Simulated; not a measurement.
Level of theory: DFT PBE, scalar-relativistic, plane waves, PAW. Settings: cutoff 420 eV, Γ-centred meshes spaced at most about 0.3 Å⁻¹, and about 0.25 Å⁻¹ or finer for metals (2π included), Gaussian smearing. No spin polarisation.

Each guess is relaxed in cell and atoms at zero pressure, on a coarse mesh first where it starts far from rest and then on a converged one. The steps can't lower the symmetry of the start, but it can rise. Energies are static (0 K, no zero-point motion).

Two unrelaxed guesses for Hf₃Si₂W:

A.

```yaml
crystal:
  lattice:
    - [2.68553, 1.55049, 4.54374]
    - [-2.68553, 1.55049, 4.54374]
    - [0.00000, -3.10099, 4.54374]
  atoms:
    - { symbol: Hf, position: [0.50000, 0.00000, 0.50000] }
    - { symbol: Hf, position: [0.50000, 0.50000, 0.00000] }
    - { symbol: Hf, position: [0.00000, 0.50000, 0.50000] }
    - { symbol: Si, position: [0.87337, 0.87337, 0.87337] }
    - { symbol: Si, position: [0.12663, 0.12663, 0.12663] }
    - { symbol: W, position: [0.50000, 0.50000, 0.50000] }
```

B.

```yaml
crystal:
  lattice:
    - [6.04977, 0.00000, 0.00000]
    - [-3.02489, 5.23926, 0.00000]
    - [0.00000, 0.00000, 3.34222]
  atoms:
    - { symbol: Hf, position: [0.50000, 0.00000, 0.50000] }
    - { symbol: Hf, position: [0.50000, 0.50000, 0.50000] }
    - { symbol: Hf, position: [0.00000, 0.50000, 0.50000] }
    - { symbol: Si, position: [0.33333, 0.66667, 0.00000] }
    - { symbol: Si, position: [0.66667, 0.33333, 0.00000] }
    - { symbol: W, position: [0.00000, 0.00000, 0.00000] }
```

Problem. Which guess leads to the lower structure, and by how much?

Solution. B ends lower, by 171 meV/atom. A: R-3m at 18.9 Å³/atom → R-3m at 20.1 Å³/atom; B: P6/mmm at 17.7 Å³/atom → P6/mmm at 19.3 Å³/atom. Counting Si atoms around Hf and W (those within 1.25 times the shortest such distance or 1.15 times the sum of covalent radii, 1.27 where that leaves under three; the shortest distance is added where it exceeds 1.18 times the sum of covalent radii), the end of A has Hf 6, W 6 from 3.3 Å and the end of B has Hf 4, W 6. End of A. Conventional cell: a = 5.713 Å, c = 12.803 Å. Hf has 2 W at 2.70 Å, 4 Hf at 2.86 Å, 2 Si at 3.05 Å and 4 Si at 3.32 Å; Si is surrounded by 3 Hf at 3.05 Å, 6 Hf at 3.32 Å, 3 W at 3.33 Å and 4 Si at 3.40–3.41 Å; W is surrounded by 6 Hf at 2.70 Å and 6 Si at 3.33 Å. End of B. Conventional cell: a = 5.515 Å, c = 4.391 Å. Hf is surrounded by 4 Si at 2.71 Å, 4 Hf at 2.76 Å and 4 W at 3.52 Å; Si has 6 Hf at 2.71 Å, 3 W at 3.18 Å and 3 Si at 3.18 Å; W has 6 Si at 3.18 Å and 12 Hf at 3.52 Å.

Ends held by symmetry can be saddle points. Neither end is the lowest form computed: that has space group P-4m2 (No. 115) and lies 0.98 eV/atom below the better end. Even the lowest of the cells shown lies +0.41 eV/atom against the elements. These runs have no spin–orbit coupling, which can matter for Hf and W.

Some types were kept out of the candidates beforehand, so the set may lack a known form.
